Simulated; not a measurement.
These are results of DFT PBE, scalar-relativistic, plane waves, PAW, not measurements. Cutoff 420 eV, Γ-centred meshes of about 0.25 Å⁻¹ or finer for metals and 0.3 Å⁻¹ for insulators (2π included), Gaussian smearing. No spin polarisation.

A search over trial structures of Si4Ge gave this relaxed cell.

```
Si Ge
1.0
    -4.36388    4.36388    2.76011
     4.36388   -4.36388    2.76011
     4.36388    4.36388   -2.76011
Si Ge
8 2
Direct
  0.35690 0.45717 0.30347
  0.20717 0.40370 0.60027
  0.39310 0.79283 0.19653
  0.80343 0.60690 0.39973
  0.54283 0.84630 0.89973
  0.59630 0.19657 0.80347
  0.94657 0.64310 0.10027
  0.15370 0.05343 0.69653
  0.75000 0.25000 0.50000
  0.00000 0.00000 0.00000
```

Task: Is it a true minimum?

Result: As far as tested, yes. The phonons on a 2×2×2 q mesh of the computed 10-atom cell show no imaginary mode. After random moves of the atoms it relaxes back. The optical modes at Γ run from 134 to 488 cm⁻¹ without the long-range field that lifts LO modes in polar insulators. Si has 3 Si at 2.37 Å and 1 Ge at 2.42 Å; around Ge lie 4 Si at 2.42 Å.

Wall time of the runs, where recorded: PBE cell relaxation (10 atoms), 25 s on one thread; PBE phonon run, 9.3 min on 3 threads. They ran on AMD EPYC 9R45 (Zen 5). The times give a sense of scale, and aren't a controlled comparison. The hosts were shared, and the program was a development build.
